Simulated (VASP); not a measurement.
The system is Ti2Ga3.

```xyz
5
Lattice="4.4710 0.0000 0.0000 0.0000 4.4710 0.0000 0.0000 0.0000 4.4710" Properties=species:S:1:pos:R:3 pbc="T T T"
Ti    0.0000    0.0000    0.0000
Ti    2.2355    2.2355    2.2355
Ga    0.0000    2.2355    2.2355
Ga    2.2355    0.0000    2.2355
Ga    2.2355    2.2355    0.0000
```

The cell was built by a generator and needn't be a form met in nature.

```yaml
Program: VASP 6.6.1
Task: relaxation of cell and atoms
Functional: PBE
Potentials_or_basis: VASP PAW PBE potentials, release 64 (Ti_sv, Ga_d)
Cutoff: 520 eV
k_mesh: 4 × 4 × 4
Occupations: gaussian, width 0.15 eV
Spin: no spin polarisation
```

At the start: pressure 16.5 GPa; volume 17.87 Å³/atom.

Task: Where does the relaxation end?

Result: Over 4 steps the energy falls by 166.9 meV/atom and the volume is 21.79 Å³/atom (+21.9 %); space group Pm-3m (No. 221, to 0.05 Å).

Step by step:
```csv
step,energy change (eV),largest force (eV/Å),pressure (GPa),volume (Å³)
1,0.0000,0.0000,16.49,89.37
2,-0.3618,0.0000,-3.04,115.33
3,-0.7589,0.0000,3.62,102.48
4,-0.8346,0.0000,-0.45,108.96
```

Final structure:
```
Ti Ga
1.0
     4.77624    0.00000    0.00000
     0.00000    4.77624    0.00000
     0.00000    0.00000    4.77624
Ti Ga
2 3
Direct
  0.00000 0.00000 0.00000
  0.50000 0.50000 0.50000
  0.00000 0.50000 0.50000
  0.50000 0.00000 0.50000
  0.50000 0.50000 0.00000
```

Caveat: the volume moved by over 15 % at a fixed basis, so the end points are rough.

Run time: the PBE cell relaxation behind this (5 atoms in its input) took 1.9 min (wall time) on 2 MPI ranks of Intel Xeon Platinum 8488C (Sapphire Rapids). Launch command: `mpirun -np 2 vasp_std > vasp.out`. The host was shared, so the time is rough.
